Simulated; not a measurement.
# A strain series on BP (zincblende): xy shear, engineering strain (angle)

BP in the zincblende structure, relaxed with r2SCAN in a plane-wave code, then strained (xy shear, engineering strain (angle); angles, axes as in the cell below) with the atoms relaxed again within the symmetry that is left. The symmetry is F-43m (No. 216, cubic); conventional cell a = 4.537 Å, 11.67 Å³ an atom. B is surrounded by 4 P at 1.96 Å; P is surrounded by 4 B at 1.96 Å. Calculated for a static, non-magnetic cell.

```xyz
2
Lattice="0.0000 2.2683 2.2683 2.2683 0.0000 2.2683 2.2683 2.2683 0.0000" Properties=species:S:1:pos:R:3 pbc="T T T"
B     0.0000    0.0000    0.0000
P     1.1342    1.1342    1.1342
```

Gaps are the least over each mesh (PBE 10×10×10, r2SCAN 10×10×10, HSE06 6×6×6 when unstrained) and the special points, which keep their unstrained names; stress is the change from the unstrained cell, compression positive.

| strain (%) | gap, PBE (eV) | gap, r2SCAN (eV) | gap, HSE06 (eV) | edges, HSE06 | xy stress, r2SCAN (GPa) | energy rise, r2SCAN (meV/atom) |
| --- | --- | --- | --- | --- | --- | --- |
| -3.06 | 1.008 | 1.171 | 1.728 | Γ → Γ–X (0.90) | +6.05 | 6.7 |
| -2.0 | 1.114 | 1.281 | 1.837 | Γ → Γ–X (0.85) | +3.95 | 2.9 |
| 0.0 | 1.238 | 1.410 | 1.964 | Γ → Γ–X (0.83) | 0.00 | 0.0 |
| +1.5 | 1.154 | 1.323 | 1.878 | Γ → Γ–X (0.84) | -2.96 | 1.6 |
| +2.65 | 1.053 | 1.218 | 1.774 | Γ → Γ–X (0.88) | -5.23 | 5.0 |
| +4.13 | 0.868 | 1.026 | 1.582 | Γ → X | -8.17 | 12.3 |

Where an edge lies off the special points, it is a point of the mesh or the k point where a search put PBE's edge or least direct gap, reused for the other functionals, whose own edges may lie a little apart.

The meshes of the hybrids are coarse, so their gaps aren't converged to the digits shown.

Wall-clock times with 2 atoms in the input: PBE single point (6 runs), 0.94 to 4 s each on 2 to 4 threads; r2SCAN single point (6 runs), 1.4 to 6.4 s each on 2 to 4 threads; HSE06 single point (6 runs), 7.7 to 42 s each on 2 to 4 threads, plus one NVIDIA H100 GPU for one of the runs. They ran on 2 to 4 threads of various AMD EPYC and Intel Xeon processors (where recorded), plus one NVIDIA H100 GPU for one of the runs. This isn't a like-for-like benchmark. Some hosts were shared, so the times are rough. The program was a development build.
